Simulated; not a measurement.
**CuF2: single point with PBEsol+U**

The system is CuF2.

```
CELL_PARAMETERS angstrom
2.59395 -1.59014 0.00000
2.59395 1.59014 0.00000
-0.00511 0.00000 7.31602
ATOMIC_POSITIONS crystal
Cu 0.00000 0.00000 0.00000
Cu 0.00000 0.00000 0.50000
F 0.68790 0.68790 0.14445
F 0.68790 0.68790 0.64445
F 0.31210 0.31210 0.35555
F 0.31210 0.31210 0.85555
```

The cell comes from a database or a generator and needn't be the stable form of this composition.

The cell isn't the ideal one: another cell of the same crystal, with 6 atoms.

* Program: an electronic-structure code
* Task: single point
* Functional: PBEsol
* Potentials or basis: built-in PAW
* Cutoff: 420 eV (not typed: the program's choice for these potentials)
* k mesh: 7 × 7 × 3
* Occupations: gaussian, width 0.05 eV
* Spin: collinear spin, ferrimagnetic start
* Starting moments: [0.6, -0.3, 0.0, 0.0, 0.0, 0.0] μB
* Hubbard terms: Cu d U = 2 eV
* Hubbard projectors: ortho-atomic (the default)
* Double counting: fll (the default)

```json
{
  "Pressure": "2.4 GPa",
  "Largest force": "1.715 eV/Å",
  "Band gap on the k mesh": "0.67 eV",
  "Net moment": "0.00 μB per cell",
  "Absolute moment": "2.00 μB per cell",
  "Site moments": "Cu +0.70, -0.70; F +0.12, -0.12 μB"
}
```

Forces on the atoms (eV/Å):
```
Cu   0.000  0.000  0.000
Cu   0.000  0.000  0.000
F    0.058  0.000 -1.714
F    0.058  0.000 -1.714
F   -0.058  0.000  1.714
F   -0.058  0.000  1.714
```

Stress tensor (GPa, compression positive):
```
-4.44  0.00  4.73
 0.00  7.67  0.00
 4.73  0.00  3.97
```

Levels at points of the mesh, in eV from the valence-band top:
Spin up:
```tsv
k point	band 30	band 31	band 32	band 33	band 34	band 35	band 36	band 37
(0.00, 0.00, 0.00)	-1.43	-0.99	-0.69	0.00	1.01	3.34	6.20	7.75
```
Spin down:
| k point | band 29 | band 30 | band 31 | band 32 | band 33 | band 34 | band 35 | band 36 | band 37 | band 38 |
| --- | --- | --- | --- | --- | --- | --- | --- | --- | --- | --- |
| (0.00, 0.00, 0.00) | -1.68 | -1.43 | -0.99 | -0.69 | 0.00 | 1.01 | 3.34 | 6.20 | 7.75 | 10.04 |

Eigenvalues of the final occupation matrices:
```tsv
site	spin	trace	eigenvalues
site 1	1	4.98	0.99 1.00 1.00 1.00 1.00
site 1	2	4.30	0.31 1.00 1.00 1.00 1.00
site 2	1	4.30	0.31 1.00 1.00 1.00 1.00
site 2	2	4.98	0.99 1.00 1.00 1.00 1.00
```

Wall time 19 s on 2 threads of Arm Neoverse V1, with other jobs on the host, peak memory 0.51 GiB.

Caveat: the magnetic or orbital state may not be the lowest; odd divisions of the mesh miss points on the zone boundary, where band edges often lie, so the gap on the mesh can be too wide; the pressure holds a Pulay correction of +1.0 GPa for the finite cutoff; the PAW data sets come from PBE, with cores solved anew for the run's functional, which leaves a small shift of forces and pressure; forces of over 1 eV/Å show positions far from the minimum, so gaps and moduli don't describe the material at rest. The state reached can hang on the start; a lower one may exist.
